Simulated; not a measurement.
## Band structure of TlCl

```
Tl Cl
1.0
     0.00000    3.26551    3.26551
     3.26551    0.00000    3.26551
     3.26551    3.26551    0.00000
Tl Cl
1 1
Cartesian
  0.0000 0.0000 0.0000
  3.2655 3.2655 3.2655
```

Atoms are numbered in the order listed.

The cell was built from the rocksalt type and relaxed in the same program, and has space group Fm-3m; it needn't be a known or the stable phase.

Spin–orbit coupling is left out, though it moves levels of the heavy atoms by tenths of an eV or more.

These are results of DFT, PBE, all-electron LAPW, scalar-relativistic, not measurements.

Settings: a Γ-centred 12×12×12 k mesh, Fermi–Dirac smearing of 0.05 eV, basis error target 1 meV/atom, no spin polarisation.

Points in fractions of the reciprocal vectors of this cell: Γ (0, 0, 0), X (0.5, 0, 0.5), U (0.625, 0.25, 0.625), K (0.375, 0.375, 0.75), L (0.5, 0.5, 0.5), W (0.5, 0.25, 0.75). The path joins them by straight lines in the order Γ–X–U–K–Γ–L–W–X; legs that retrace an earlier one aren't tabulated. Energies are in eV from the top of the valence band.

Task: Metal or insulator at this level of theory?

Result: An insulator or semiconductor: gap 2.56 eV, direct at L (0.5, 0.5, 0.5).

Task: Tabulate bands 21 to 28, counted from the lowest band of the run, along the path.

Result: 
| k (1/Å) | point | band 21 | band 22 | band 23 | band 24 | band 25 | band 26 | band 27 | band 28 |
| --- | --- | --- | --- | --- | --- | --- | --- | --- | --- |
| 0.00 | Γ | -9.69 | -3.91 | -1.62 | -1.62 | -1.62 | 6.82 | 6.82 | 6.82 |
| 0.14 |  | -9.69 | -3.98 | -1.64 | -1.64 | -1.46 | 6.15 | 6.68 | 6.68 |
| 0.27 |  | -9.68 | -4.12 | -1.69 | -1.69 | -1.13 | 5.05 | 6.42 | 6.42 |
| 0.41 |  | -9.68 | -4.21 | -1.77 | -1.77 | -0.93 | 4.26 | 6.22 | 6.22 |
| 0.55 |  | -9.67 | -4.18 | -1.87 | -1.87 | -1.12 | 4.07 | 6.13 | 6.13 |
| 0.69 |  | -9.64 | -4.01 | -1.95 | -1.95 | -1.68 | 4.37 | 6.12 | 6.12 |
| 0.82 |  | -9.61 | -3.70 | -2.34 | -2.01 | -2.01 | 4.79 | 6.15 | 6.15 |
| 0.96 | X | -9.59 | -3.43 | -2.74 | -2.04 | -2.04 | 4.98 | 6.16 | 6.16 |
| 1.01 |  | -9.59 | -3.46 | -2.74 | -2.03 | -2.01 | 4.98 | 6.05 | 6.15 |
| 1.06 |  | -9.60 | -3.52 | -2.72 | -2.02 | -1.94 | 4.98 | 5.81 | 6.10 |
| 1.11 |  | -9.60 | -3.60 | -2.70 | -1.99 | -1.82 | 4.98 | 5.55 | 6.02 |
| 1.16 |  | -9.60 | -3.71 | -2.67 | -1.96 | -1.69 | 4.97 | 5.27 | 5.93 |
| 1.21 |  | -9.61 | -3.82 | -2.64 | -1.92 | -1.54 | 4.97 | 4.98 | 5.81 |
| 1.25 |  | -9.61 | -3.93 | -2.59 | -1.88 | -1.38 | 4.70 | 4.97 | 5.69 |
| 1.30 | U | -9.62 | -4.03 | -2.54 | -1.83 | -1.21 | 4.42 | 4.98 | 5.56 |
| 1.39 |  | -9.62 | -4.08 | -2.49 | -1.87 | -1.07 | 4.28 | 4.99 | 5.45 |
| 1.47 |  | -9.62 | -4.12 | -2.41 | -1.99 | -0.90 | 4.16 | 5.01 | 5.31 |
| 1.55 |  | -9.63 | -4.14 | -2.31 | -2.12 | -0.79 | 4.08 | 5.04 | 5.20 |
| 1.64 |  | -9.63 | -4.14 | -2.31 | -2.12 | -0.79 | 4.08 | 5.04 | 5.20 |
| 1.72 |  | -9.62 | -4.12 | -2.41 | -1.99 | -0.90 | 4.16 | 5.01 | 5.31 |
| 1.81 |  | -9.62 | -4.08 | -2.49 | -1.87 | -1.07 | 4.28 | 4.99 | 5.45 |
| 1.89 | K | -9.62 | -4.03 | -2.54 | -1.83 | -1.21 | 4.42 | 4.98 | 5.56 |
| 2.04 |  | -9.64 | -4.29 | -2.36 | -1.66 | -0.75 | 3.72 | 5.02 | 5.22 |
| 2.18 |  | -9.65 | -4.44 | -2.17 | -1.53 | -0.45 | 3.35 | 5.05 | 5.14 |
| 2.33 |  | -9.66 | -4.46 | -1.98 | -1.46 | -0.46 | 3.49 | 5.12 | 5.38 |
| 2.47 |  | -9.67 | -4.37 | -1.82 | -1.48 | -0.75 | 4.12 | 5.45 | 5.74 |
| 2.62 |  | -9.68 | -4.19 | -1.71 | -1.54 | -1.15 | 5.08 | 5.98 | 6.21 |
| 2.77 |  | -9.69 | -4.00 | -1.64 | -1.60 | -1.48 | 6.17 | 6.54 | 6.64 |
| 2.91 | Γ | -9.69 | -3.91 | -1.62 | -1.62 | -1.62 | 6.82 | 6.82 | 6.82 |
| 3.03 |  | -9.69 | -3.97 | -1.61 | -1.61 | -1.54 | 6.37 | 6.65 | 6.65 |
| 3.15 |  | -9.69 | -4.12 | -1.59 | -1.59 | -1.31 | 5.50 | 6.27 | 6.27 |
| 3.27 |  | -9.69 | -4.31 | -1.57 | -1.57 | -1.01 | 4.62 | 5.83 | 5.83 |
| 3.39 |  | -9.68 | -4.49 | -1.54 | -1.54 | -0.68 | 3.82 | 5.42 | 5.42 |
| 3.51 |  | -9.68 | -4.63 | -1.51 | -1.51 | -0.35 | 3.17 | 5.11 | 5.11 |
| 3.63 |  | -9.67 | -4.73 | -1.48 | -1.48 | -0.10 | 2.72 | 4.91 | 4.91 |
| 3.74 | L | -9.67 | -4.76 | -1.48 | -1.48 | 0.00 | 2.56 | 4.84 | 4.84 |
| 3.84 |  | -9.67 | -4.73 | -1.53 | -1.49 | -0.07 | 2.64 | 4.86 | 4.87 |
| 3.94 |  | -9.67 | -4.66 | -1.69 | -1.55 | -0.24 | 2.88 | 4.92 | 4.95 |
| 4.04 |  | -9.66 | -4.53 | -1.88 | -1.66 | -0.46 | 3.22 | 4.98 | 5.06 |
| 4.13 |  | -9.65 | -4.37 | -2.08 | -1.85 | -0.64 | 3.60 | 5.02 | 5.16 |
| 4.23 |  | -9.63 | -4.19 | -2.25 | -2.09 | -0.76 | 3.98 | 5.05 | 5.19 |
| 4.33 |  | -9.62 | -4.03 | -2.35 | -2.30 | -0.82 | 4.31 | 5.06 | 5.13 |
| 4.43 | W | -9.61 | -3.96 | -2.39 | -2.39 | -0.83 | 4.46 | 5.06 | 5.06 |
| 4.49 |  | -9.61 | -3.95 | -2.47 | -2.31 | -0.89 | 4.54 | 5.02 | 5.14 |
| 4.56 |  | -9.61 | -3.89 | -2.54 | -2.24 | -1.05 | 4.76 | 4.99 | 5.24 |
| 4.63 |  | -9.61 | -3.81 | -2.61 | -2.17 | -1.28 | 4.98 | 5.09 | 5.38 |
| 4.70 |  | -9.60 | -3.70 | -2.66 | -2.11 | -1.54 | 4.98 | 5.46 | 5.56 |
| 4.77 |  | -9.60 | -3.58 | -2.71 | -2.07 | -1.78 | 4.98 | 5.77 | 5.81 |
| 4.84 |  | -9.60 | -3.48 | -2.73 | -2.05 | -1.97 | 4.98 | 6.01 | 6.07 |
| 4.91 | X | -9.59 | -3.43 | -2.74 | -2.04 | -2.04 | 4.98 | 6.16 | 6.16 |

Timing: the run behind this (2 atoms in its input) took 23 s of wall time on one thread of Arm Neoverse V1. Command: `dft run input.yaml --threads 1 --pin off --max-ram 2048MiB --backend cpu --events-out ev --progress --plain --runs-dir out`. The host was shared, so the time is rough. The program was a development build.
